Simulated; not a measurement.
**ZrIr$_{2}$: reading a single point**

```xyz
6
Lattice="0.0000 3.5532 3.5532 3.5532 0.0000 3.5532 3.5532 3.5532 0.0000" Properties=species:S:1:pos:R:3 pbc="T T T"
Ir    4.4415    4.4415    4.4415
Ir    4.4415    2.6649    2.6649
Ir    2.6649    2.6649    4.4415
Ir    2.6649    4.4415    2.6649
Zr    0.0000    0.0000    0.0000
Zr    1.7766    1.7766    1.7766
```

The numbers come from plane-wave PAW DFT: PBE, spin-orbit coupling, 420 eV, 8×8×8 Γ-centred k points, fermi-dirac occupations (width 0.1 eV). Nothing was relaxed.

The state carries no moments; the state need not be the lowest.

Question: Is it stable against the elements?

Answer: -0.45 eV an atom against the elements' usual phases (free molecules for gases, crystals otherwise, with no correction for O₂ or N₂), so it is bound against them; other compounds may still compete. Relaxing would lower it.

Question: What happens at the Fermi level?

Answer: It is a metal, with about 4.9 states/eV a cell as the mean within 0.25 eV of the Fermi level, mostly Ir d (51 %) and Zr d (35 %).

Question: Is the cell too large or too small?

Answer: The pressure is 43.8 GPa (compression positive), so with the atoms held at these fractions the cell would first expand.

Question: Which element gives electrons and which takes them?

Answer: Bader charges in e: Zr +1.57, Ir -0.79. In the mean Zr gives up most and Ir takes most.

Origin: a known structure type with other elements, at an estimated volume, so it need not be a known compound. Caveats: atoms or cell far from equilibrium.

Cost: the run behind this (6 atoms in its input) took 92 s of wall time on 2 threads (processor not recorded). The program was a development build.
